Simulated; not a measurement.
**Structure search: one CaPb3 candidate**

Computed with DFT PBE, scalar-relativistic, plane waves, PAW. Cutoff 420 eV, Gaussian smearing, Γ-centred meshes. Cell and atoms relax first on a coarse mesh and then on a finer one. In between, the cell is made exact in the group found at 0.06 Å. In metals the finer mesh still leaves noise of several meV/atom or more. The steps can't lower the symmetry of their start. No spin polarisation.

The cell of CaPb3 is invented: close-packed layers stacked ABAB (P-6m2, No. 187) (elements of the layers in order: Pb Pb Pb Ca). The dimensions are guesses.

```cif
data_structure
_symmetry_space_group_name_H-M 'P-6m2'
_symmetry_Int_Tables_number 187
_cell_length_a 4.3024
_cell_length_b 4.3024
_cell_length_c 14.2054
_cell_angle_alpha 90.000
_cell_angle_beta 90.000
_cell_angle_gamma 120.000
_cell_volume 227.73
loop_
_atom_site_label
_atom_site_type_symbol
_atom_site_symmetry_multiplicity
_atom_site_Wyckoff_symbol
_atom_site_fract_x
_atom_site_fract_y
_atom_site_fract_z
_atom_site_occupancy
Ca1 Ca 1 b 0.00000 0.00000 0.50000 1
Pb1 Pb 2 i 0.66667 0.33333 0.75000 1
Pb2 Pb 1 a 0.00000 0.00000 0.00000 1
```

Energies over the elements count from the elements' standard structures at the same level, with no fitted energy shifts.

Problem. Where does the relaxation end?

Solution. The symmetry stays P-6m2 (No. 187). The volume per atom shrinks by 43.1 %, from 56.9 to 32.4 Å³. The shortest distance goes from 4.30 Å (Ca–Ca and Pb–Pb) to 3.42 Å (Ca–Pb). The ratio c/a of the conventional cell changes by a factor of 0.88. The energy falls by about 0.71 eV/atom (the start's value is from the coarse mesh). Conventional cell: a = 3.716 Å, c = 10.836 Å. Ca is surrounded by 6 Pb at 3.42 Å and 6 Ca at 3.72 Å; Pb on a site of symmetry 3m has 3 Ca at 3.42 Å, 3 Pb at 3.49 Å and 6 Pb at 3.72 Å; Pb on a site of symmetry -6m2 is surrounded by 6 Pb at 3.49 Å and 6 Pb at 3.72 Å.

```cif
data_structure
_symmetry_space_group_name_H-M 'P-6m2'
_symmetry_Int_Tables_number 187
_cell_length_a 3.7158
_cell_length_b 3.7158
_cell_length_c 10.8356
_cell_angle_alpha 90.000
_cell_angle_beta 90.000
_cell_angle_gamma 120.000
_cell_volume 129.56
loop_
_atom_site_label
_atom_site_type_symbol
_atom_site_symmetry_multiplicity
_atom_site_Wyckoff_symbol
_atom_site_fract_x
_atom_site_fract_y
_atom_site_fract_z
_atom_site_occupancy
Ca1 Ca 1 b 0.00000 0.00000 0.50000 1
Pb1 Pb 2 i 0.66667 0.33333 0.74637 1
Pb2 Pb 1 a 0.00000 0.00000 0.00000 1
```

Problem. Give its energy and gap.

Solution. The formation energy is −0.12 eV/atom and the gap on the 12×12×4 mesh of the 4-atom cell is 0 eV (a metal).

Whether it is stable depends on the other phases of the system, which aren't compared here.

The last run used Gaussian smearing of 0.10 eV. These runs have no spin–orbit coupling, which can matter for Pb. A structure relaxed within its symmetry needn't be a true minimum.

Wall time of the runs with 4 atoms in the input, where recorded: PBE single point, 4.9 s; PBE cell relaxation (2 runs), 29 to 67 s each. They ran on one thread of Intel Xeon 6975P-C (Granite Rapids). Launch command: `dft run input.yaml --threads 1 --pin off --max-ram 2560MiB --backend cpu --events-out ev --progress --plain --runs-dir out`. The times give a sense of scale, and aren't a controlled comparison. The hosts were shared, so the times are rough. The program was a development build.
